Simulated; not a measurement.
# Relaxing strontium (A15)

All numbers below come from an electronic-structure code, DFT, LDA (PW92), plane waves (420 eV) with PAW, scalar-relativistic. The PAW files were generated under PBE, with cores re-solved for the functional.

k-point mesh 4×4×4, Fermi-Dirac smearing 0.1 eV, no spin polarisation. Cell and atoms relax.

Starting structure:

```cif
data_structure
_symmetry_space_group_name_H-M 'P 1'
_symmetry_Int_Tables_number 1
_cell_length_a 7.6662
_cell_length_b 7.6662
_cell_length_c 7.6662
_cell_angle_alpha 90.000
_cell_angle_beta 90.000
_cell_angle_gamma 90.000
_cell_volume 450.55
loop_
_atom_site_label
_atom_site_type_symbol
_atom_site_fract_x
_atom_site_fract_y
_atom_site_fract_z
_atom_site_occupancy
Sr1 Sr 0.00000 0.00000 0.00000 1
Sr2 Sr 0.50000 0.50000 0.50000 1
Sr3 Sr 0.25000 0.00000 0.50000 1
Sr4 Sr 0.75000 0.00000 0.50000 1
Sr5 Sr 0.50000 0.25000 0.00000 1
Sr6 Sr 0.50000 0.75000 0.00000 1
Sr7 Sr 0.00000 0.50000 0.25000 1
Sr8 Sr 0.00000 0.50000 0.75000 1
```

Question: What cell does the relaxation end in?

Answer: Pm-3n with a = 7.333 Å; 49.28 Å³ per atom against 56.32 at the start (-12.5 %).

Question: How much energy does the relaxation gain?

Answer: 34.8 meV per atom.

Path of the relaxation (the plane waves are chosen anew near the end, which can shift the energy a little):

```
step  E − E(final) (meV/atom)  V (Å³/atom)  P (GPa)  max force (eV/Å)
   0                    34.83       56.319    -1.43             0.000
   1                    14.36       53.620    -0.98             0.000
   2                     0.39       48.461     0.21             0.000
   3                    -0.07       49.281    -0.02             0.000
   4                     0.00       49.281    -0.02             0.000
```

Time and hardware: the run behind this (8 atoms in its input) took 54 s on 2 threads (processor not recorded). The program was a development build.
